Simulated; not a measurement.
Theory: DFT PBE, scalar-relativistic, plane waves, PAW. All cells share a 420 eV cutoff and Γ-centred k meshes spaced at most about 0.3 Å⁻¹ (about 0.25 or finer for metals, 2π included). No spin polarisation.

Formation energies are uncorrected and refer to the elements' standard structures at the same level (N₂ as a molecule).

Temperature and zero-point effects are left out. The comparison covers the computed candidates alone. Spin–orbit coupling, which can matter for Hf, is left out. The cell is a metal run without spin; a magnetic state may lie lower.

A search for HfAl₃N₄ gave 4 distinct relaxed structures. Coordination counts N atoms around Al and Hf (those within 1.25 times the shortest such distance or 1.15 times the sum of covalent radii). Cells relaxed within their symmetry can be saddle points.

Problem. Which structure of HfAl₃N₄ came out lowest?

Solution. The one with Hf and Al ordered on zinc blende sites, space group P-4m2 (No. 115), reached from: Hf and Al ordered on zinc blende sites. It has a = 3.230 Å, c = 9.043 Å, 11.8 Å³/atom, no gap on the mesh. Hf is surrounded by 4 N at 2.09 Å; Al on a site of symmetry -4m2 has 4 N at 1.93 Å; around Al on a site of symmetry 2mm lie 4 N at 1.93–1.94 Å; N on its first site is surrounded by 4 Al at 1.93 Å; 1 more site not described. Its energy over the elements is −1.18 eV/atom. It lies below the elements, which doesn't yet make it stable against other compounds or structures. An observed structure of this formula, if there is one, may be missing.

```
CELL_PARAMETERS angstrom
3.22957 0.00000 0.00000
0.00000 3.22957 0.00000
0.00000 0.00000 9.04312
ATOMIC_POSITIONS crystal
Hf 0.00000 0.00000 0.50000
Al 0.00000 0.00000 0.00000
Al 0.50000 0.50000 0.23409
Al 0.50000 0.50000 0.76591
N 0.50000 0.00000 0.11677
N 0.00000 0.50000 0.35288
N 0.50000 0.00000 0.64712
N 0.00000 0.50000 0.88323
```

Problem. How much higher is the Pm-3m structure with 9.7 Å³/atom and coordination Hf 6, Al 6 (reached from: Hf and Al ordered on rock salt sites)?

Solution. 197 meV/atom. It has no gap on its mesh.

Problem. How much higher is the P-6m2 structure with 9.8 Å³/atom and coordination Hf 6, Al 6 (reached from: Hf/Al ordered on a cell of HfN)?

Solution. 0.39 eV/atom. It has no gap on its mesh.

Some structure types and database cells were kept out of the candidates from the start, so a known form may be missing.
